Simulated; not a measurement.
A sheet of Sc$_{2}$CS$_{2}$ under strain

A free-standing layer, 5 atoms in a cell of 3.466 × 3.466 Å at 120° (terminated MXene, fcc type), 5.60 Å between its outer nuclei, built from a prototype, its stability not tested in these runs. The program: PBE+D3(BJ), PAW, 420 eV, 12×12×1 mesh. It is strained by x per cent equally along both axes, atoms relaxed; y is the tensile stress along x per length. The small cell can't ripple, as a free sheet would under compression.

| x (%) | y (N/m) | vacuum level over E_F (eV) |
| --- | --- | --- |
| -4.0 | -1.83 | 6.81 |
| -2.0 | -1.34 | 6.84 |
| 0.0 | 0.00 | 6.85 |
| 2.0 | 1.61 | 6.80 |
| 4.0 | 2.62 | 6.72 |
| 7.0 | ? | ? |

Task: Fit y = c1 x + c2 x² to the other rows, give the stiffness, and predict the missing row.

Result: Least squares on the rows shown. y = 0.5925 x + 0.02522 x². The stiffness C11 + C12 is 100 c1 = 59 N/m. The two rows next to zero alone give 74 N/m, the better figure for small strains. With a term in x³ added, the coefficient of x becomes 0.7979, 35 % more, which shows how far this figure hangs on the form. At x = 7.0 the fit asked for gives 5.38 N/m. The run gave 4.51 N/m, so the fit is 0.87 N/m too high, 14 % of the span of the series, against an rms of 0.23 N/m on the fitted rows. The row lies outside the fitted range. With a term in x³ added, a fit to the same known rows predicts 1.64 N/m, which misses by about as much or more on the other side: the known rows don't fix the higher terms.

In the withheld run the vacuum level lies 6.57 eV over E_F.

Wall times with 5 atoms in the input, where recorded: PBE+D3(BJ) cell relaxation, 34 s; PBE+D3(BJ) relaxation (5 runs), 54 to 72 s each. They ran on one thread (processor not recorded). Each time covers all that its run computed. The program was a development build.
